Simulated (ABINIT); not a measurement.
TaS2:

```
Ta S
1.0
     0.00000    3.02369    3.02369
     3.02369    0.00000    3.02369
     3.02369    3.02369    0.00000
Ta S
1 2
Direct
  0.00000 0.00000 0.00000
  0.25000 0.25000 0.25000
  0.75000 0.75000 0.75000
```

The cell was built by a generator and needn't be a form met in nature.

```yaml
Program: ABINIT 10.8.3 (patched build)
Task: single point
Functional: PBE
Potentials_or_basis: JTH PAW PBE v2.0
Cutoff: 544 eV
k_mesh: 8 × 8 × 8
Occupations: fermi-dirac, width 0.05 eV
Spin: no spin polarisation
```

On this cell: pressure -1.0 GPa; largest force zero by symmetry; band gap on the k mesh none (metal or under the smearing width).

The same run follows on a disturbed copy (atoms moved at random, drawn with an rms of 0.05 Å):

```
Ta S
1.0
     0.00000    3.02369    3.02369
     3.02369    0.00000    3.02369
     3.02369    3.02369    0.00000
Ta S
1 2
Direct
  0.02040 0.99162 0.99211
  0.25538 0.24880 0.24008
  0.74570 0.75036 0.74537
```

Q: What does the disturbed cell give?

A: The energy (extrapolated to zero smearing) moves by +5.3 meV/atom; pressure -0.8 GPa; largest force 0.357 eV/Å; band gap on the k mesh none (metal or under the smearing width).

Forces on the atoms (eV/Å):
```
Ta   0.144 -0.255 -0.175
S    0.054  0.055 -0.045
S   -0.198  0.200  0.220
```

Stress tensor (GPa, compression positive):
```
-0.79 -0.72 -0.41
-0.72 -0.80  0.72
-0.41  0.72 -0.77
```

Run times: of two timed runs behind this (PBE single point; inputs of 3 atoms), the shorter needed 41 s of wall time and the longer 5.9 min, on one thread of Arm Neoverse V1. Launch command: `abinit run.abi > log 2>&1`. The hosts were shared with other jobs.
